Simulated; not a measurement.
**MoSe2, one cell by several methods**

```
Mo Se
1.0
     0.00000    3.09893    3.09893
     3.09893    0.00000    3.09893
     3.09893    3.09893    0.00000
Mo Se
1 2
Direct
  0.00000 0.00000 0.00000
  0.25000 0.25000 0.25000
  0.75000 0.75000 0.75000
```

Atoms are numbered in the order listed.

The cell was built from the fluorite type and relaxed in the same program, and has space group Fm-3m; it needn't be a known or the stable phase.

Methods: DFT, PBE, PAW with the program's default frozen-core files, scalar-relativistic; DFT, PBE, all-electron PAW with datasets made for the crystal, scalar-relativistic; DFT, PBE, all-electron LAPW, scalar-relativistic.

For PAW: a Γ-centred 10×10×10 k mesh, Fermi–Dirac smearing of 0.05 eV, cutoff 420 eV, no spin polarisation. The crystal-made all-electron datasets (AE datasets) take a cutoff of 300 eV at this cell. LAPW targets a basis error of 1 meV/atom. The runs share mesh, smearing and spin set-up. Plane-wave (PAW) pressures include the program's estimate of the Pulay term.

Stress and pressure are positive in compression.

Levels count from the Fermi level.

```
                      quantity     PAW  AE datasets    LAPW
                pressure (GPa)    0.01         0.00    0.00
highest filled level at W (eV)  -0.175       -0.175  -0.175
  lowest empty level at W (eV)   0.338        0.338   0.338
highest filled level at K (eV)  -0.177       -0.177  -0.177
  lowest empty level at K (eV)   0.111        0.111   0.111
highest filled level at X (eV)  -0.031       -0.031  -0.031
  lowest empty level at X (eV)   1.245        1.246   1.246
```

Time and hardware: 3 timed runs behind this (inputs of 3 atoms) took 26 to 58 s of wall time each, on one thread of Arm Neoverse V1. Launch command: `dft run input.yaml --threads 1 --pin off --max-ram 3072MiB --backend cpu --events-out ev --progress --plain --runs-dir out`. The hosts were shared with other jobs. The program was a development build.
